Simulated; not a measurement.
These are results of DFT PBE, scalar-relativistic, plane waves, PAW, not measurements. All cells share a 420 eV cutoff and Γ-centred k meshes spaced at most about 0.3 Å⁻¹ (about 0.25 or finer for metals, 2π included). Spin is collinear in cells that carry moments; the others ran without spin or lost their moments.

All energies are static (0 K, no zero-point motion).

**Question.** Order these relaxed structures of Sr2NbO2 by energy, lowest first, with the energy over the lowest of them.
A.
(no moments)
```cif
data_structure
_symmetry_space_group_name_H-M 'I4/mmm'
_symmetry_Int_Tables_number 139
_cell_length_a 4.4051
_cell_length_b 4.4051
_cell_length_c 9.9933
_cell_angle_alpha 90.000
_cell_angle_beta 90.000
_cell_angle_gamma 90.000
_cell_volume 193.92
loop_
_atom_site_label
_atom_site_type_symbol
_atom_site_symmetry_multiplicity
_atom_site_Wyckoff_symbol
_atom_site_fract_x
_atom_site_fract_y
_atom_site_fract_z
_atom_site_occupancy
Sr1 Sr 4 d 0.00000 0.50000 0.25000 1
Nb1 Nb 2 a 0.00000 0.00000 0.00000 1
O1 O 4 c 0.00000 0.50000 0.00000 1
```

B.
(no moments)
```cif
data_structure
_symmetry_space_group_name_H-M 'P-3m1'
_symmetry_Int_Tables_number 164
_cell_length_a 3.9138
_cell_length_b 3.9138
_cell_length_c 9.6281
_cell_angle_alpha 90.000
_cell_angle_beta 90.000
_cell_angle_gamma 120.000
_cell_volume 127.72
loop_
_atom_site_label
_atom_site_type_symbol
_atom_site_symmetry_multiplicity
_atom_site_Wyckoff_symbol
_atom_site_fract_x
_atom_site_fract_y
_atom_site_fract_z
_atom_site_occupancy
Sr1 Sr 2 d 0.33333 0.66667 0.28943 1
Nb1 Nb 1 a 0.00000 0.00000 0.00000 1
O1 O 2 c 0.00000 0.00000 0.20110 1
```

C.
(parallel moments up to 3.4 μB)
```cif
data_structure
_symmetry_space_group_name_H-M 'P-3m1'
_symmetry_Int_Tables_number 164
_cell_length_a 4.0275
_cell_length_b 4.0275
_cell_length_c 9.4487
_cell_angle_alpha 90.000
_cell_angle_beta 90.000
_cell_angle_gamma 120.000
_cell_volume 132.73
loop_
_atom_site_label
_atom_site_type_symbol
_atom_site_symmetry_multiplicity
_atom_site_Wyckoff_symbol
_atom_site_fract_x
_atom_site_fract_y
_atom_site_fract_z
_atom_site_occupancy
Sr1 Sr 2 d 0.33333 0.66667 0.64618 1
Nb1 Nb 1 a 0.00000 0.00000 0.00000 1
O1 O 2 d 0.33333 0.66667 0.37906 1
```

**Answer.** B (0 meV/atom), A (582 meV/atom), C (746 meV/atom). Forms: B P-3m1; A I4/mmm; C P-3m1. Counting O atoms around Nb and Sr (those within 1.25 times the shortest such distance or 1.15 times the sum of covalent radii, 1.27 where that leaves under three; the shortest distance is added where it exceeds 1.18 times the sum of covalent radii): B has Sr 3, Nb 2; A has Sr 2, Nb 4; C has Sr 4, Nb 6 from 4.3 Å. All come from invented guesses. The lowest form computed isn't among them: it has space group Cmmm (No. 65), 22.5 Å³/atom and lies 68 meV/atom below the best shown.

In P-3m1 at 25.5 Å³/atom, I4/mmm an odd number of electrons in the primitive cell allows no gap without spin; a larger cell or a magnetic state could open one. A magnetic state wasn't ruled out in cells without spin, among them P-3m1 at 25.5 Å³/atom, I4/mmm. Another magnetic order may lie lower. Cells relaxed within their symmetry can be saddle points. Some structure types and database cells were kept out of the candidates from the start, so a known form may be missing.
